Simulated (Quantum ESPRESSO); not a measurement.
# CoO: which magnetic order is lowest

Aim: find out which collinear order of CoO costs least.

Program: Quantum ESPRESSO 7.5. Level of theory: LDA; plane waves with GBRV 1.5 LDA potentials, no spin-orbit coupling. Results are calculated unless marked as measured.

## 1. The structure

The structure is tetragonal, space group I4/mmm (No. 139). Conventional cell: a = 3.016 Å, b = 3.016 Å, c = 4.214 Å, α = 90.00°, β = 90.00°, γ = 90.00°. Nearest to Co lie 6 O at 2.11 to 2.13 Å. Nearest to O lie 6 Co at 2.11 to 2.13 Å. Farther neighbours and most contacts between anions are not listed.

The cell comes from the Crystallography Open Database.

## 2. Start 1: ferro +

The signs are those of the starting moments on the seeded atoms, the atoms that are given a moment.

Contents of pw.in:

```
&CONTROL
  calculation = 'scf'
  prefix = 'pwscf'
  outdir = './tmp'
  pseudo_dir = './pseudo'
  disk_io = 'nowf'
/
&SYSTEM
  ibrav = 0
  nat = 2
  ntyp = 2
  ecutwfc = 40
  ecutrho = 280
  nbnd = 20
  occupations = 'smearing'
  smearing = 'fd'
  degauss = 0.00367493
  nspin = 2
  starting_magnetization(1) = 0.1765
  starting_magnetization(2) = 0
/
&ELECTRONS
  conv_thr = 4d-09
  electron_maxstep = 150
  mixing_beta = 0.3
/
ATOMIC_SPECIES
Co     58.9332 co_lda_v1.2.uspp.F.UPF
O      15.9990 o_lda_v1.2.uspp.F.UPF
CELL_PARAMETERS angstrom
  -1.5080000000    1.5080000000    2.1072475377
   1.5080000000   -1.5080000000    2.1072475377
   1.5080000000    1.5080000000   -2.1072475377
ATOMIC_POSITIONS crystal
Co      0.0000000000    0.0000000000    0.0000000000
O       0.5000000000    0.5000000000    0.0000000000
K_POINTS automatic
10 10 10 0 0 0
```

Command:

```bash
OMP_NUM_THREADS=1 mpirun -n 4 pw.x -nk 4 -in pw.in > pw.out
```

Log:

```text
Program PWSCF v.7.5 starts

     Message from routine setup:
     using ibrav=0 with symmetry is DISCOURAGED, use correct ibrav instead

     K-points division:     npool     =       4
     Subspace diagonalization in iterative solution of the eigenvalue problem:

     G-vector sticks info
     --------------------
     sticks:   dense  smooth     PW     G-vecs:    dense   smooth      PW
     Sum         713     413    169                10193     4429    1163

     Using Slab Decomposition

     bravais-lattice index     =            0
     lattice parameter (alat)  =       5.6656  a.u.
     unit-cell volume          =     129.3525 (a.u.)^3
     number of atoms/cell      =            2
     number of atomic types    =            2
     number of electrons       =        23.00
     number of Kohn-Sham states=           20
     kinetic-energy cutoff     =      40.0000  Ry
     charge density cutoff     =     280.0000  Ry
     scf convergence threshold =      4.0E-09
     mixing beta               =       0.3000
     number of iterations used =            8  plain     mixing
     Exchange-correlation= SLA  PZ   NOGX NOGC
                           (   1   1   0   0   0   0   0)

     celldm(1)=   5.665593  celldm(2)=   0.000000  celldm(3)=   0.000000
     celldm(4)=   0.000000  celldm(5)=   0.000000  celldm(6)=   0.000000

     crystal axes: (cart. coord. in units of alat)
               a(1) = (  -0.502985   0.502985   0.702860 )
               a(2) = (   0.502985  -0.502985   0.702860 )
               a(3) = (   0.502985   0.502985  -0.702860 )

     reciprocal axes: (cart. coord. in units 2 pi/alat)
               b(1) = (  0.000000  0.994066  0.711379 )
               b(2) = (  0.994066  0.000000  0.711379 )
               b(3) = (  0.994066  0.994066  0.000000 )

     PseudoPot. # 1 for Co read from file:
     co_lda_v1.2.uspp.F.UPF
     Pseudo is Ultrasoft + core correction, Zval = 17.0
     Generated by new atomic code, or converted to UPF format
     Using radial grid of  863 points,  6 beta functions with:
                l(1) =   0
                l(2) =   0
                l(3) =   1
                l(4) =   1
                l(5) =   2
                l(6) =   2
     Q(r) pseudized with  8 coefficients,  rinner =    1.200   1.200   1.200
                                                       1.200   1.200

     PseudoPot. # 2 for O  read from file:
     o_lda_v1.2.uspp.F.UPF
     Pseudo is Ultrasoft + core correction, Zval =  6.0
     Generated by new atomic code, or converted to UPF format
     Using radial grid of  737 points,  5 beta functions with:
                l(1) =   0
                l(2) =   0
                l(3) =   1
                l(4) =   1
                l(5) =   2
     Q(r) pseudized with  8 coefficients,  rinner =    0.900   0.900   0.900
                                                       0.900   0.900

     atomic species   valence    mass     pseudopotential
     Co               17.00    58.93320     Co( 1.00)
     O                 6.00    15.99900     O ( 1.00)

     Starting magnetic structure
     atomic species   magnetization
     Co              0.176
     O               0.000

     16 Sym. Ops., with inversion, found

   Cartesian axes

     site n.     atom                  positions (alat units)
         1        Co     tau(   1) = (   0.0000000   0.0000000   0.0000000  )
         2        O      tau(   2) = (   0.0000000   0.0000000   0.7028603  )

     number of k points=   102  Fermi-Dirac smearing, width (Ry)=  0.0037

     Number of k-points >= 100: set verbosity='high' to print them.

     Dense  grid:    10193 G-vectors     FFT dimensions: (  32,  32,  32)

     Smooth grid:     4429 G-vectors     FFT dimensions: (  24,  24,  24)

     Check: negative core charge=   -0.000039
     Generating pointlists ...
     new r_m :   0.2899 (alat units)  1.6426 (a.u.) for type    1
     new r_m :   0.2899 (alat units)  1.6426 (a.u.) for type    2

     Initial potential from superposition of free atoms

     starting charge      22.0000, renormalised to      23.0000
     Starting wfcs are   17 randomized atomic wfcs +    3 random wfcs

     Self-consistent Calculation

     iteration #  1     ecut=    40.00 Ry     beta= 0.30
     Davidson diagonalization with overlap
     ethr =  1.00E-02,  avg # of iterations =  5.0

     total energy              =    -328.27905036 Ry
     estimated scf accuracy    <       7.09392987 Ry

     total magnetization       =     2.96 Bohr mag/cell
     absolute magnetization    =     3.02 Bohr mag/cell

     iteration #  2     ecut=    40.00 Ry     beta= 0.30
     Davidson diagonalization with overlap
     ethr =  1.00E-02,  avg # of iterations =  2.0

     total energy              =    -329.41920711 Ry
     estimated scf accuracy    <       8.56709039 Ry

     total magnetization       =     0.35 Bohr mag/cell
     absolute magnetization    =     0.41 Bohr mag/cell

     iteration #  3     ecut=    40.00 Ry     beta= 0.30
     Davidson diagonalization with overlap
     ethr =  1.00E-02,  avg # of iterations =  1.5

     total energy              =    -330.54058780 Ry
     estimated scf accuracy    <       0.19254320 Ry

     total magnetization       =     3.00 Bohr mag/cell
     absolute magnetization    =     3.01 Bohr mag/cell

     [... further iterations left out ...]

     iteration # 11     ecut=    40.00 Ry     beta= 0.30
     Davidson diagonalization with overlap
     ethr =  7.04E-08,  avg # of iterations =  1.1

     total energy              =    -330.54598737 Ry
     estimated scf accuracy    <       0.00000733 Ry

     total magnetization       =     2.94 Bohr mag/cell
     absolute magnetization    =     2.95 Bohr mag/cell

     iteration # 12     ecut=    40.00 Ry     beta= 0.30
     Davidson diagonalization with overlap
     ethr =  3.19E-08,  avg # of iterations =  1.0

     total energy              =    -330.54598785 Ry
     estimated scf accuracy    <       0.00000063 Ry

     total magnetization       =     2.94 Bohr mag/cell
     absolute magnetization    =     2.95 Bohr mag/cell

     iteration # 13     ecut=    40.00 Ry     beta= 0.30
     Davidson diagonalization with overlap
     ethr =  2.76E-09,  avg # of iterations =  1.0

     total energy              =    -330.54598784 Ry
     estimated scf accuracy    <       0.00000021 Ry

     total magnetization       =     2.94 Bohr mag/cell
     absolute magnetization    =     2.95 Bohr mag/cell

     iteration # 14     ecut=    40.00 Ry     beta= 0.30
     Davidson diagonalization with overlap
     ethr =  8.98E-10,  avg # of iterations =  1.2

     Magnetic moment per site  (integrated on atomic sphere of radius R)
     atom   1 (R=0.290)  charge= 14.5734  magn=  2.4711
     atom   2 (R=0.290)  charge=  5.6773  magn=  0.3554

     End of self-consistent calculation

     Number of k-points >= 100: set verbosity='high' to print the bands.

     the Fermi energy is    13.6669 ev

!    total energy              =    -330.54598786 Ry
     estimated scf accuracy    <          2.0E-09 Ry
     smearing contrib. (-TS)   =      -0.00226620 Ry
     internal energy E=F+TS    =    -330.54372166 Ry

     The total energy is F=E-TS. E is the sum of the following terms:
     one-electron contribution =    -181.98192877 Ry
     hartree contribution      =     104.14202531 Ry
     xc contribution           =     -39.41138226 Ry
     ewald contribution        =    -213.29243594 Ry

     total magnetization       =     2.94 Bohr mag/cell
     absolute magnetization    =     2.96 Bohr mag/cell

     convergence has been achieved in  14 iterations

=------------------------------------------------------------------------------=
   JOB DONE.
=------------------------------------------------------------------------------=
```

Elapsed: 14 s, on 4 MPI ranks of Arm Neoverse V1, shared host; peak memory 0.26 GiB.

Spin moment in the atom's sphere by atom:

```
atom  spin moment in the atom's sphere (μB)
 Co1                                   2.47
  O2                                   0.36
```

Numbers from this step:

| Property | Result |
| --- | --- |
| smearing term TS | 0.03083 eV |
| magnetization | 2.938 μB |
| absolute magnetization | 2.955 μB |
| final state | ferromagnetic |

## 3. Start 2: antiferro q=(1/2,1/2,1/2) +−

This order needs a doubled cell of 4 atoms. The wavevector q is in fractions of the reciprocal vectors of the crystal's primitive cell, as the cells of these inputs are built from it; moments change sign between cells as cos(2π q·R).

Contents of pw.in:

```
&CONTROL
  calculation = 'scf'
  prefix = 'pwscf'
  outdir = './tmp'
  pseudo_dir = './pseudo'
  disk_io = 'nowf'
/
&SYSTEM
  ibrav = 0
  nat = 4
  ntyp = 3
  ecutwfc = 40
  ecutrho = 280
  nbnd = 32
  occupations = 'smearing'
  smearing = 'fd'
  degauss = 0.00367493
  nspin = 2
  starting_magnetization(1) = 0.1765
  starting_magnetization(2) = -0.1765
  starting_magnetization(3) = 0
/
&ELECTRONS
  conv_thr = 8d-09
  electron_maxstep = 150
  mixing_beta = 0.3
/
ATOMIC_SPECIES
Co1    58.9332 co_lda_v1.2.uspp.F.UPF
Co2    58.9332 co_lda_v1.2.uspp.F.UPF
O      15.9990 o_lda_v1.2.uspp.F.UPF
CELL_PARAMETERS angstrom
  -3.0160000000    3.0160000000    4.2144950754
   0.0000000000    0.0000000000    4.2144950754
   0.0000000000    3.0160000000    0.0000000000
ATOMIC_POSITIONS crystal
Co1     0.0000000000    0.0000000000    0.0000000000
Co2     0.5000000000    0.0000000000    0.0000000000
O       0.0000000000    0.5000000000    0.0000000000
O       0.5000000000    0.5000000000    0.0000000000
K_POINTS automatic
5 10 10 0 0 0
```

Log:

```text
[banner, memory and clock lines left out]
Program PWSCF v.7.5 starts

     Message from routine setup:
     using ibrav=0 with symmetry is DISCOURAGED, use correct ibrav instead

     bravais-lattice index     =            0
     lattice parameter (alat)  =      11.3312  a.u.
     unit-cell volume          =     258.7050 (a.u.)^3
     number of atoms/cell      =            4
     number of atomic types    =            3
     number of electrons       =        46.00
     number of Kohn-Sham states=           32
     kinetic-energy cutoff     =      40.0000  Ry
     charge density cutoff     =     280.0000  Ry
     scf convergence threshold =      8.0E-09
     mixing beta               =       0.3000
     number of iterations used =            8  plain     mixing
     Exchange-correlation= SLA  PZ   NOGX NOGC
                           (   1   1   0   0   0   0   0)

     celldm(1)=  11.331186  celldm(2)=   0.000000  celldm(3)=   0.000000
     celldm(4)=   0.000000  celldm(5)=   0.000000  celldm(6)=   0.000000

     crystal axes: (cart. coord. in units of alat)
               a(1) = (  -0.502985   0.502985   0.702860 )
               a(2) = (   0.000000   0.000000   0.702860 )
               a(3) = (   0.000000   0.502985   0.000000 )

     reciprocal axes: (cart. coord. in units 2 pi/alat)
               b(1) = ( -1.988132  0.000000  0.000000 )
               b(2) = (  1.988132 -0.000000  1.422758 )
               b(3) = (  1.988132  1.988132 -0.000000 )

     PseudoPot. # 1 for Co read from file:
     co_lda_v1.2.uspp.F.UPF
     Pseudo is Ultrasoft + core correction, Zval = 17.0

     PseudoPot. # 2 for Co read from file:
     co_lda_v1.2.uspp.F.UPF
     Pseudo is Ultrasoft + core correction, Zval = 17.0

     PseudoPot. # 3 for O  read from file:
     o_lda_v1.2.uspp.F.UPF
     Pseudo is Ultrasoft + core correction, Zval =  6.0

     atomic species   valence    mass     pseudopotential
     Co1              17.00    58.93320     Co( 1.00)
     Co2              17.00    58.93320     Co( 1.00)
     O                 6.00    15.99900     O ( 1.00)

     Starting magnetic structure
     atomic species   magnetization
     Co1             0.176
     Co2            -0.176
     O               0.000

     16 Sym. Ops., with inversion, found

   Cartesian axes

     site n.     atom                  positions (alat units)
         1        Co1    tau(   1) = (   0.0000000   0.0000000   0.0000000  )
         2        Co2    tau(   2) = (  -0.2514924   0.2514924   0.3514302  )
         3        O      tau(   3) = (   0.0000000   0.0000000   0.3514302  )
         4        O      tau(   4) = (  -0.2514924   0.2514924   0.7028603  )

     number of k points=    63  Fermi-Dirac smearing, width (Ry)=  0.0037
                       cart. coord. in units 2pi/alat
        k(    1) = (   0.0000000   0.0000000   0.0000000), wk =   0.0020000
        k(    2) = (   0.1988132   0.1988132   0.0000000), wk =   0.0080000
        k(    3) = (   0.3976264   0.3976264   0.0000000), wk =   0.0080000
        k(    4) = (   0.5964395   0.5964395   0.0000000), wk =   0.0080000
        k(    5) = (   0.7952527   0.7952527   0.0000000), wk =   0.0080000
        [... 58 further k-points ...]

     Dense  grid:    20407 G-vectors     FFT dimensions: (  64,  45,  32)

     Smooth grid:     8861 G-vectors     FFT dimensions: (  45,  36,  24)

     Check: negative core charge=   -0.000039
     Generating pointlists ...
     new r_m :   0.1450 (alat units)  1.6426 (a.u.) for type    1
     new r_m :   0.1450 (alat units)  1.6426 (a.u.) for type    2
     new r_m :   0.1450 (alat units)  1.6426 (a.u.) for type    3

     Initial potential from superposition of free atoms

     starting charge      44.0000, renormalised to      46.0000
     Starting wfcs are   34 randomized atomic wfcs

     Self-consistent Calculation

     iteration #  1     ecut=    40.00 Ry     beta= 0.30
     Davidson diagonalization with overlap
     ethr =  1.00E-02,  avg # of iterations =  2.9

     total energy              =    -656.65222187 Ry
     estimated scf accuracy    <      13.87085217 Ry

     total magnetization       =    -0.00 Bohr mag/cell
     absolute magnetization    =     5.74 Bohr mag/cell

     iteration #  2     ecut=    40.00 Ry     beta= 0.30
     Davidson diagonalization with overlap
     ethr =  1.00E-02,  avg # of iterations =  2.7

     total energy              =    -658.91996389 Ry
     estimated scf accuracy    <      16.46338493 Ry

     total magnetization       =    -0.00 Bohr mag/cell
     absolute magnetization    =     0.81 Bohr mag/cell

     [... further iterations left out ...]

     iteration # 15     ecut=    40.00 Ry     beta= 0.30
     Davidson diagonalization with overlap
     ethr =  2.40E-10,  avg # of iterations =  1.3

     total energy              =    -661.07407798 Ry
     estimated scf accuracy    <       0.00000004 Ry

     total magnetization       =     0.00 Bohr mag/cell
     absolute magnetization    =     4.86 Bohr mag/cell

     iteration # 16     ecut=    40.00 Ry     beta= 0.30
     Davidson diagonalization with overlap
     ethr =  9.62E-11,  avg # of iterations =  2.0

     Magnetic moment per site  (integrated on atomic sphere of radius R)
     atom   1 (R=0.145)  charge= 14.5910  magn=  2.2060
     atom   2 (R=0.145)  charge= 14.5910  magn= -2.2061
     atom   3 (R=0.145)  charge=  5.6627  magn= -0.0997
     atom   4 (R=0.145)  charge=  5.6627  magn=  0.0997

     End of self-consistent calculation

     Number of k-points >= 100: set verbosity='high' to print the bands.

     the Fermi energy is    13.6062 ev

!    total energy              =    -661.07407799 Ry
     estimated scf accuracy    <          7.4E-09 Ry
     smearing contrib. (-TS)   =      -0.00572223 Ry
     internal energy E=F+TS    =    -661.06835576 Ry

     The total energy is F=E-TS. E is the sum of the following terms:
     one-electron contribution =    -364.20936114 Ry
     hartree contribution      =     208.50098442 Ry
     xc contribution           =     -78.77510717 Ry
     ewald contribution        =    -426.58487188 Ry

     total magnetization       =    -0.00 Bohr mag/cell
     absolute magnetization    =     4.85 Bohr mag/cell

     convergence has been achieved in  16 iterations
```

The job ended after 43 s (4 MPI ranks; peak memory 0.38 GiB; 2.8 min of CPU time).

Spin moment in the atom's sphere by atom:

```
atom  spin moment in the atom's sphere (μB)
 Co1                                   2.21
 Co2                                  -2.21
  O3                                  -0.10
  O4                                   0.10
```

This step gave:

```yaml
smearing_term_ts: 0.07785 eV
magnetization: 0 μB
absolute_magnetization: 4.855 μB
final_state: antiferromagnetic
```

## 4. Start 3: antiferro q=(0,1/2,0) +−

This order needs a doubled cell of 4 atoms.

pw.in, as its differences from that of step 3:

```diff
@@ -32,11 +32,11 @@
 CELL_PARAMETERS angstrom
-  -3.0160000000    3.0160000000    4.2144950754
-   0.0000000000    0.0000000000    4.2144950754
-   0.0000000000    3.0160000000    0.0000000000
+  -1.5080000000    1.5080000000    2.1072475377
+   3.0160000000   -3.0160000000    4.2144950754
+   1.5080000000    1.5080000000   -2.1072475377
 ATOMIC_POSITIONS crystal
 Co1     0.0000000000    0.0000000000    0.0000000000
-Co2     0.5000000000    0.0000000000    0.0000000000
-O       0.0000000000    0.5000000000    0.0000000000
-O       0.5000000000    0.5000000000    0.0000000000
+Co2     0.0000000000    0.5000000000    0.0000000000
+O       0.5000000000    0.2500000000    0.0000000000
+O       0.5000000000    0.7500000000    0.0000000000
 K_POINTS automatic
-5 10 10 0 0 0
+10 5 10 0 0 0
```

Log:

```text
     [... lines left out ...]
Program PWSCF v.7.5 starts
     [... lines left out ...]
     number of atoms/cell      =            4
     [... lines left out ...]
     number of electrons       =        46.00
     number of Kohn-Sham states=           32
     kinetic-energy cutoff     =      40.0000  Ry
     charge density cutoff     =     280.0000  Ry
     scf convergence threshold =      8.0E-09
     [... lines left out ...]
      4 Sym. Ops., with inversion, found
     [... lines left out ...]
     number of k points=   141  Fermi-Dirac smearing, width (Ry)=  0.0037
     [... lines left out ...]
     iteration # 13     ecut=    40.00 Ry     beta= 0.30
     [... lines left out ...]
     Magnetic moment per site  (integrated on atomic sphere of radius R)
     atom   1 (R=0.290)  charge= 14.5855  magn=  2.3205
     atom   2 (R=0.290)  charge= 14.5855  magn= -2.3205
     atom   3 (R=0.290)  charge=  5.6672  magn=  0.0000
     atom   4 (R=0.290)  charge=  5.6672  magn=  0.0000
     [... lines left out ...]
     the Fermi energy is    13.6128 ev
!    total energy              =    -661.11288734 Ry
     estimated scf accuracy    <          3.5E-09 Ry
     smearing contrib. (-TS)   =      -0.00435827 Ry
     [... lines left out ...]
     total magnetization       =     0.00 Bohr mag/cell
     absolute magnetization    =     4.98 Bohr mag/cell
     convergence has been achieved in  13 iterations
```

Wall time 61 s (4 MPI ranks); peak memory 0.45 GiB; 4.1 min of CPU time.

Spin moment in the atom's sphere by atom:

```
atom  spin moment in the atom's sphere (μB)
 Co1                                   2.32
 Co2                                  -2.32
  O3                                   0.00
  O4                                   0.00
```

Read from the output:

* smearing term TS: 0.05930 eV
* magnetization: 0 μB
* absolute magnetization: 4.975 μB
* final state: antiferromagnetic

[end of part 1 of 2]

[Logs and program files are shortened in this print: banners, set-up blocks, solver, clock and traceback lines can be left out without a mark of their own.]

[Logs are printed without paths, hosts, clocks, repeated set-up lines and the standing remarks that a program may print on its own settings, such as how far it seeks lower states.]

[Hosts, paths, dates, database ids (printed as entryN), source tags and the programs' standing remarks are cut or masked in the printed files.]

[Where a cell is said to come from a database of computed structures, the database is the Materials Project.]
